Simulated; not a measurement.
## ZnCd₂S₃ polymorphs, one row open

Method: DFT PBE, scalar-relativistic, plane waves, PAW. Settings: cutoff 420 eV, Γ-centred meshes spaced at most about 0.3 Å⁻¹, and about 0.25 Å⁻¹ or finer for metals (2π included), Gaussian smearing. No spin polarisation.

These are static total energies at zero pressure. Rows are sorted by volume; energies count from the lowest form computed. Coordination counts S atoms around Cd and Zn (those within 1.25 times the shortest such distance or 1.15 times the sum of covalent radii, 1.27 where that leaves under three; the shortest distance is added where it exceeds 1.18 times the sum of covalent radii). The table shows 5 of 9 forms computed.

```tsv
row	form	source	atoms	coordination	V (Å³/atom)	gap on mesh (eV)	ΔE (meV/atom)
1	Cmc2_1	invented	12	Zn 4, Cd 4	23.9	1.35	0
2	P6_3mc	invented	12	Zn 4, Cd 4	24.0	1.18	23
3	P6_3mc	invented	12	Zn 4, Cd 4	24.0	1.22	24
4	P6_3mc	invented	12	Zn 4, Cd 4	24.0	1.18	24
5	P6/mmm	invented	6	Zn 12 from 4.1 Å, Cd 6	26.0	0	?
```

The cell of row 5:

Space group P6/mmm (No. 191). a = 7.727 Å, b = 7.727 Å, c = 3.017 Å, α = 90.00°, β = 90.00°, γ = 120.00°
```
atom  site  symmetry       x       y       z
  Zn    1a     6/mmm  0.0000  0.0000  0.0000
  Cd    2c      -6m2  0.3333  0.6667  0.0000
   S    3g       mmm  0.5000  0.0000  0.5000
```

Problem. How far above the lowest form does the open row lie?

Solution. 0.89 eV/atom, which puts it above row 4, the highest in the table. Counting S atoms around Cd and Zn, row 5 has Zn 12 from 4.1 Å, Cd 6 and the lowest form (row 1) has Zn 4, Cd 4.

An observed structure of this formula, if there is one, may be missing.

Kohn–Sham gaps at this level usually fall short of measured ones. Cells relaxed within their symmetry can be saddle points. Some candidate types were left out of the draw beforehand, so a known form may be missing.
